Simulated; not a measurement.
# Field gradients at the nuclei in Te₄Mo₃

The cell is a refined structure from the COD, its atoms then relaxed with PBE in this cell.

Space group R-3:H (No. 148); a = 10.1790, c = 11.6740 Å, γ = 120.00°.

| site | Wyckoff | site symmetry | x | y | z |
| --- | --- | --- | --- | --- | --- |
| Te1 | 6c | 3. | 0.0000 | 0.0000 | 0.2928 |
| Te3 | 18f | 1 | 0.2954 | 0.3331 | 0.5806 |
| Mo | 18f | 1 | 0.5243 | 0.3514 | 0.4319 |

One atom of each set is listed; the run and its k-mesh use a cell of 14 atoms with edges of 7.05, 7.05, 7.05 Å.

Computed with an electronic-structure code: DFT, LDA, plane waves and PAW, scalar-relativistic, 420 eV cutoff, Γ-centred 5×5×5 k-points, Fermi–Dirac smearing 0.05 eV.

C_Q = eQV_zz/h, which is 24.18 MHz for Q = 1 b and V_zz = 10²¹ V/m²; η = (V_xx − V_yy)/V_zz.

Mo-95: I = 5/2, Q = -22.00 mb. Quadrupole moments are those of Pyykkö's year-2017 table.

**Question.** Give the quadrupolar parameters of the distinct sites.

**Answer.** 

```json
{"site": "Te1", "atoms": "2", "first shell": "3 Mo at 2.75 Å", "V_zz (10²¹ V/m²)": "-8.00", "η": "0.00", "C_Q (MHz)": "–"}
{"site": "Te3", "atoms": "6", "first shell": "4 Mo at 2.73–2.84 Å", "V_zz (10²¹ V/m²)": "11.34", "η": "0.81", "C_Q (MHz)": "–"}
{"site": "Mo", "atoms": "6", "first shell": "4 Mo at 2.68–2.77 Å, 5 Te at 2.73–2.84 Å", "V_zz (10²¹ V/m²)": "3.62", "η": "0.42", "C_Q (MHz)": "-1.92"}
```

An axis of threefold or higher order runs through Te1, so V_zz lies along it and η is zero.

Te has no stable isotope with a ground-state quadrupole moment in the table, so no C_Q is given.

The largest force is 0.5 eV/Å, so the atoms aren't at the calculated equilibrium and relaxing them would move these values. With no gap above 0.1 eV, as in a metal, the gradients converge slowly in k; expect changes of a tenth or more on a denser mesh. Without spin–orbit coupling the gradients at and beside Te can be off by some per cent, at some sites by more.

Timing: the run behind this (14 atoms in its input) took 11 s of wall time on 4 threads of Intel Xeon 6975P-C (Granite Rapids), with a peak memory of 1.6 GiB. Launch command: `dft run input.yaml --threads 4 --pin off --max-ram 8192MiB --backend cpu --events-out ev --progress --plain --runs-dir out`. The host was shared with other jobs. The program was a development build.
